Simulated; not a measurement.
Level of theory: DFT PBE, scalar-relativistic, plane waves, PAW. All cells share a 420 eV cutoff and Γ-centred k meshes spaced about 0.3 Å⁻¹ or finer (0.25 for metals, 2π included). No spin polarisation in the final relaxations.

Temperature and zero-point effects are left out. All come from trial cells, and lower structures may exist.

Problem. Which of these relaxed structures of Zn2Sb3O2 is the lowest in energy?
A. Space group P-3m1 (No. 164), trigonal, a = 3.346 Å, c = 14.658 Å. Around Zn lie 3 O at 1.93 Å, 1 O at 2.36 Å, 3 Zn at 3.04 Å, 6 Zn at 3.35 Å and 1 Sb at 3.42 Å; around Sb on a site of symmetry 3m lie 9 Sb at 3.35 Å, 1 Zn at 3.42 Å and 3 O at 3.92 Å; Sb on a site of symmetry -3m is surrounded by 12 Sb at 3.35 Å; around O lie 3 Zn at 1.93 Å, 1 Zn at 2.36 Å, 3 O at 3.06 Å, 6 O at 3.35 Å, 3 Zn at 3.86 Å, 3 Sb at 3.92 Å and 6 Zn at 4.09 Å.
B. Space group P4mm (No. 99), tetragonal, a = 3.024 Å, c = 14.656 Å. Zn on its first site has 5 O at 2.11–2.14 Å; Zn on its second site is surrounded by 5 O at 2.14–2.24 Å, 8 Zn at 3.02–3.03 Å and 1 Sb at 3.19 Å; around Sb on its first site lie 5 Sb at 3.02–3.03 Å and 1 O at 3.16 Å; O on its first site has 5 Zn at 2.11–2.14 Å; 3 more sites not described.
C. Space group I4/mmm (No. 139), tetragonal, a = 4.050 Å, c = 19.406 Å. Zn has 4 O at 2.03 Å, 4 Zn at 2.88 Å and 1 Sb at 3.26 Å; around Sb on a site of symmetry 4mm lie 1 Sb at 2.83 Å, 4 Sb at 3.20 Å and 1 Zn at 3.26 Å; Sb on a site of symmetry 4/mmm has 8 Sb at 3.20 Å; O is surrounded by 4 Zn at 2.03 Å.

Solution. B. It has space group P4mm (No. 99); the next, A, with space group P-3m1 (No. 164), lies 33 meV/atom higher. Counting Sb or Zn atoms around O (for each partner element, those within 1.25 times its shortest distance or 1.15 times the sum of covalent radii, where it is the nearest in units of that sum or under 1.3; a plus sign parts groups by distance over the sum of covalent radii), the lowest has O 5 and the next has O 3+1. The lowest holds Sb–Sb nets (shortest 3.02 Å); in the next the shortest Sb–Sb distance is 3.35 Å, near bonding range too.

Weakly bound directions are ill-defined at this level, which has no dispersion term (P4mm, P-3m1), and this can change margins and order among such cells. These runs have no spin–orbit coupling, which can matter for Sb. In P4mm, P-3m1, I4/mmm an odd number of electrons in the primitive cell allows no gap without spin; a larger cell or a magnetic state could open one. With atoms moved at random, P-3m1 (by 107 meV/atom) fell into a lower structure. Without a clear test, and held by symmetry: P4mm and I4/mmm. Some types were kept out of the candidates beforehand, so the set may lack a known form.

Timing: 6 of the runs behind this (PBE cell relaxation; inputs of 7 atoms) took 32 s to 6.3 min of wall time each (median 3.9 min), on one thread of Arm Neoverse V2. Launch command: `dft run input.yaml --threads 1 --pin off --max-ram 2560MiB --backend cpu --events-out ev --progress --plain --runs-dir out`. The hosts were shared, so the times are rough. The program was a development build.
